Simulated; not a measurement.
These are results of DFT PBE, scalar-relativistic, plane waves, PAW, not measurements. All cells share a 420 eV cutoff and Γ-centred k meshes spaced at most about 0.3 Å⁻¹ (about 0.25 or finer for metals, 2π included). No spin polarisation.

Temperature and zero-point effects are left out.

Two relaxed structures of Si3As2:

A.

```
CELL_PARAMETERS angstrom
1.92512 1.11147 8.05329
-1.92512 1.11147 8.05329
0.00000 -2.22294 8.05329
ATOMIC_POSITIONS crystal
Si 0.81640 0.81640 0.81640
Si 0.18360 0.18360 0.18360
Si 0.00000 0.00000 0.00000
As 0.28104 0.28104 0.28104
As 0.71896 0.71896 0.71896
```

B.

```
CELL_PARAMETERS angstrom
3.60364 0.00000 0.00000
-1.80182 3.12084 0.00000
0.00000 0.00000 7.92246
ATOMIC_POSITIONS crystal
Si 0.33333 0.66667 0.58790
Si 0.66667 0.33333 0.41210
Si 0.00000 0.00000 0.00000
As 0.33333 0.66667 0.19074
As 0.66667 0.33333 0.80926
```

**Question.** Which would you expect to be lower, and how large is the difference?

**Answer.** A is lower, by 185 meV/atom. A has space group R-3m (No. 166), 20.7 Å³/atom and no gap on its mesh; B has space group P-3m1 (No. 164), 17.8 Å³/atom and no gap. Counting As atoms around Si (those within 1.25 times the shortest such distance or 1.15 times the sum of covalent radii; a plus sign parts nearer from farther groups; the shortest distance is added where it is long for a bond; a slash parts the counts of unlike sites), A has Si 1/6 and B has Si 3+1 from 2.7 Å/6. A and B both hold Si–Si nets. The lower one is the more open, so pressure narrows the difference. Even the lower one lies +0.10 eV/atom against the reference forms of the elements (uncorrected), so neither is stable at this level. In A, Si on a site of symmetry 3m is surrounded by 1 As at 2.35 Å and 3 Si at 2.37 Å; around Si on a site of symmetry -3m lie 6 As at 2.56 Å; As has 1 Si at 2.35 Å and 3 Si at 2.56 Å. In B, Si on a site of symmetry 3m is surrounded by 3 Si at 2.50 Å, 3 As at 2.72 Å and 1 As at 3.15 Å; Si on a site of symmetry -3m is surrounded by 6 As at 2.57 Å; around As lie 6 Si at 2.57–2.72 Å. Origin: A, invented, then shaken at random and relaxed again; B, invented. Shaken at random and relaxed again, B falls into A, 185 meV/atom lower, so it is a saddle point or a shallow minimum.

Cells without such a test can be saddle points.
